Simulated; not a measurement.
**Is this InGa3P4 structure stable?**

It was reached by relaxing an invented guess, and it needn't be the stable form of this composition.

Method: DFT PBE, scalar-relativistic, plane waves, PAW. The final run on the 8-atom cell used 420 eV, a Γ-centred 8×8×4 mesh, 0.02 eV smearing and no spin polarisation.

Space group P-4m2 (No. 115). a = 3.965 Å, b = 3.965 Å, c = 11.288 Å, α = 90.00°, β = 90.00°, γ = 90.00°
```
atom  site  symmetry       x       y       z
  In    1b      -4m2  0.5000  0.5000  0.0000
  Ga    2e      2mm. 0.0000  0.0000  0.7402
  Ga    1c      -4m2  0.5000  0.5000  0.5000
   P    2g      2mm. 0.5000  0.0000  0.8591
   P    2g      2mm. 0.5000  0.0000  0.3799
```

Energies over the elements count from the elements' standard structures at the same level, with no fitted energy shifts. The references include black phosphorus.

Question: These tests were run: energy against the elements; random kick, then relaxation without symmetry; phonons on a 2×2×1 q mesh; elastic tensor. What do they show?

Answer:

```csv
test,result
energy against the elements,−0.367 eV/atom
"random kick, then relaxation without symmetry",returns
phonons on a 2×2×1 q mesh,"no imaginary mode on the mesh, but the interpolation dips to 18i cm⁻¹ between its points"
elastic tensor,least eigenvalue 31 GPa
```

It fails none of these tests outright. Whether a mixture of other phases lies lower isn't tested here. Undecided within the accuracy: phonons on a 2×2×1 q mesh.

The reference form of P is held partly by dispersion forces, which this level lacks. The kick test ran on a coarse mesh. The run for the phonons used an 8×8×4 k mesh. The run for the elastic tensor used an 8×8×4 k mesh.

Wall time of the runs, where recorded: PBE single point (8 atoms), 2 s; PBE cell relaxation (8 atoms), 21 s; PBE elastic-constant run (8 atoms), 10 min; PBE phonon run, 17 min. They ran on 4 threads of Arm Neoverse V2. Launch command: `dft run input.yaml --threads 4 --pin off --max-ram 8192MiB --backend cpu --events-out ev --progress --plain --runs-dir out`. Each time covers all that its run computed. The hosts were shared, and the program was a development build.
